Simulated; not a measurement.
An input:

```yaml
crystal:
  lattice:
    - [12.0, 0.0, 0.0]
    - [0.0, 12.3, 0.0]
    - [0.0, 0.0, 12.6]
  atoms:
    - { symbol: Cl, position: [0.5, 0.5, 0.4191178266] }
    - { symbol: Cl, position: [0.5, 0.5, 0.5808821734] }
hamiltonian:
  xc: b3lyp
  pseudopotentials:
    kind: paw
    paw:
      Cl: "pseudopotentials/Cl.paw"
basis:
  ecutwfc: 420
  fft_grid_basis: typed
kpoints:
  mp_grid: { grid: [1, 1, 1], shift: [0, 0, 0] }
magnetization:
  spin_polarized: false
scf:
  occupations: { method: fermi_dirac, width: 0.01 }
```

Output

```
Engine: dft, x86_64-unknown-linux-gnu
Pseudopotentials: kind: paw
Pseudopotential: Cl, paw, valence charge 7, recommended cutoff 420 eV (normal) 
Functional definition: B3LYP
  parameter a0 = 0.2
  parameter ax = 0.72
  parameter ac = 0.81
  exchange = (1 - a0 - ax)*slater_x + ax*b88_x + a0*exact_x
  correlation = (1 - ac)*vwn_rpa_c + ac*lyp_c
Crystal: 2 atoms, lattice volume = 1859.760 Å³
Basis set: ecut = 420 eV, 36331 PW (Γ), exchange–correlation on 162×180×180 points (8 copies of the dense FFT grid, shifted against one another)
Bands: 11, of which v1, the nominal top of the filled ones, is band 7 counted from 1 (6 counted from 0)
Symmetry: 8 space group operations
Space group: Pmmm (ITA 47), of the structure as read, at distance tolerance 1.2e-4 Å
k-points: 1
Non-local potential: Cl, projectors of the file, l = 0: 2, l = 1: 2, l = 2: 2
PAW form: soft (Blöchl's): semilocal exchange-correlation on the pseudo side does not see the compensation charge
PAW frozen core: Cl, regenerated for the run's functional, and the local potential with it (the file was generated under x = pbe(κ = 0.804, μ = 0.2195149727645171), c = pbe(β = 0.06672455060314922))
PAW one-centre angular grid: Cl, 110 points (default); XC on 64 Gauss nodes
Initial density: superposition of atomic densities (neutral atoms: chi_scale 0, normalization atom), corrected by the library's trained network
Initial wavefunctions: pseudopotential atomic-orbital guess
Functional: x = 0.1 slater + 0.9 b88, c = 0.19 vwn_rpa + 0.81 lyp, warm-up for x = 0.08 slater + 0.72 b88 + 0.2 exact, c = 0.19 vwn_rpa + 0.81 lyp
SCF iter   1: F=—  HF=-2167.668092 eV  |F-HF|=—  |Δ(HF+E_count)|=         —  Δρ=7.64e-4  dr2=6.13e-3  ethr=1.77e-3  ⟨swp⟩=15.0  Hψ=71  notcnv=0
SCF iter   2: F=—  HF=-2167.669539 eV  |F-HF|=—  |Δ(HF+E_count)|=   1.45e-3  Δρ=3.19e-4  dr2=8.96e-4  ethr=4.38e-5  ⟨swp⟩=4.0  Hψ=32  notcnv=0  defer=3
iter 3 solved again at ethr=2.49e-7 eV; its pass at ethr=6.40e-6 eV (dr2=3.49e-5 eV) is discarded
SCF iter   3: F=-2167.669751 eV  HF=-2167.669748 eV  |F-HF|=2.20e-6  |Δ(HF+E_count)|=   2.09e-4  Δρ=6.16e-5  dr2=3.49e-5  ethr=2.49e-7  ⟨swp⟩=3.0  Hψ=49  notcnv=0  defer=3
SCF 1 stopped early in 3 iterations: F = -2167.669751 eV  dr2 = 3.49e-5
Initial density: handed on by an earlier stage of this run
Initial wavefunctions: those handed on with the density
Functional: x = 0.08 slater + 0.72 b88 + 0.2 exact, c = 0.19 vwn_rpa + 0.81 lyp
Exchange kernel: α = 0.2000, full range, Wigner–Seitz truncation, v(0) = 5181.9879 eV·Å³, q-mesh 1×1×1, nearest image of the exchange supercell L = 12.00 Å, pair-density grid 54×54×54, without the augmentation charges, whose exchange is taken in its separable form (sized by the pseudopotential files, 81×81×90 at the most)
Frozen-core exchange: fock
SCF iter   1: F=—  HF=-2169.710634 eV  |F-HF|=—  |Δ(HF+E_count)|=         —  Δρ=5.50e-4  dr2=2.81e-3  ethr=2.49e-6  ⟨swp⟩=18.0  Hψ=77  notcnv=0
SCF iter   2: F=—  HF=-2169.709605 eV  |F-HF|=—  |Δ(HF+E_count)|=   1.03e-3  Δρ=2.07e-4  dr2=4.06e-4  ethr=2.49e-6  ⟨swp⟩=5.0  Hψ=37  notcnv=0
SCF iter   3: F=—  HF=-2169.711213 eV  |F-HF|=—  |Δ(HF+E_count)|=   1.61e-3  Δρ=9.91e-5  dr2=8.28e-5  ethr=2.13e-6  ⟨swp⟩=5.0  Hψ=34  notcnv=0
SCF iter   4: F=—  HF=-2169.711194 eV  |F-HF|=—  |Δ(HF+E_count)|=   1.93e-5  Δρ=1.67e-5  dr2=4.57e-6  ethr=5.76e-7  ⟨swp⟩=3.0  Hψ=24  notcnv=0  defer=3
SCF iter   5: F=-2169.711213 eV  HF=-2169.711213 eV  |F-HF|=4.48e-7  |Δ(HF+E_count)|=   1.98e-5  Δρ=8.31e-6  dr2=7.03e-7  ethr=2.08e-8  ⟨swp⟩=4.0  Hψ=34  notcnv=0  defer=3
SCF 2 stopped early in 5 iterations: F = -2169.711213 eV  dr2 = 7.03e-7
hybrid outer 1: dexx = +1.926e-3 eV, tail = 2.42e-6 eV
Exchange kernel: α = 0.2000, full range, Wigner–Seitz truncation, v(0) = 5181.9879 eV·Å³, q-mesh 1×1×1, nearest image of the exchange supercell L = 12.00 Å, pair-density grid 54×54×54, without the augmentation charges, whose exchange is taken in its separable form (sized by the pseudopotential files, 81×81×90 at the most)
Frozen-core exchange: fock
SCF iter   1: F=—  HF=-2169.711218 eV  |F-HF|=—  |Δ(HF+E_count)|=         —  Δρ=2.07e-6  dr2=3.37e-8  ethr=8.63e-8  ⟨swp⟩=20.0  Hψ=64  notcnv=1
SCF iter   2: F=-2169.711218 eV  HF=-2169.711218 eV  |F-HF|=2.24e-8  |Δ(HF+E_count)|=   4.85e-8  Δρ=8.44e-7  dr2=8.67e-9  ethr=2.32e-10  ⟨swp⟩=4.0  Hψ=33  notcnv=0  defer=2
SCF 3 converged in 2 iterations: F = -2169.711218 eV  dr2 = 8.67e-9
hybrid outer 2: dexx = +2.055e-8 eV, tail = 1.85e-8 eV, Δε = 9.71e-4 eV (about 1.23e-4 eV left of the loop's levels)
hybrid SCF converged: 2 outer / 7 inner (+3 warm-up), last move |dexx| = 2.05e-8 eV, tail = 1.85e-8 eV
Stability not checked: this state was not tested for a lower state beside it, because the functional holds exact exchange (a hybrid, or Hartree-Fock), whose exchange loop this test does not read (fock_operator; see scf.lower_state_search)
Free energy (F): -2169.711218 eV
Frozen-core exchange: fock
Harris-Foulkes:  -2169.711218 eV  (|F-HF|=2.24e-8)
Internal energy: -2169.711218 eV  (E = F + TS)
E sigma→0 (E₀):  -2169.711218 eV
Fermi energy:    -5.961015 eV
--- Per-component energies (eV) ---
  E_band       = -194.635064
  E_kinetic    = 318.529507
  E_local      = -1741.978771  (includes V_loc(G=0)·N_el)
  E_nonlocal   = 58.850420
  E_hartree    = 711.661764
  E_xc         = -173.047308
  E_vxc        = -195.048817  (∫ρ·V_xc dr)
  E_exx        = -28.505962  (= α·E_x^exact, valence–valence)
  E_paw        = -1338.969023  (= ΣΔE_a)
  E_vpaw       = -1.299130  (= ΣTr[D̂ρ^β])
  E_aug_tail   = 0.000192  (compensation charges beyond the density's cutoff)
  E_ewald      = 23.856028
  E_core_change = -0.108063  (= ΣΔE_core)
  E_smearing   = -0.000000  (= −TS)
  E_closure    = -0.000000  (closes the sum)
  Σ components = -2169.711218   (vs F -2169.711218, Δ=0.00e0)
--- Band table (eV) ---
  k-point 0: bands = ["-25.1655", "-21.1064", "-12.6342", "-10.8838", "-10.8837", "-8.3220", "-8.3220", "-3.6070"]
  guard bands above this table: 3 of the run's 11 bands. The solve was not asked for them (output.publish_guard_bands: true or output.eigenvalues: true publishes all)
```

Cost: the run behind this (2 atoms in its input) needed 4.2 s of wall time on 4 threads (processor not recorded). The program was a development build.
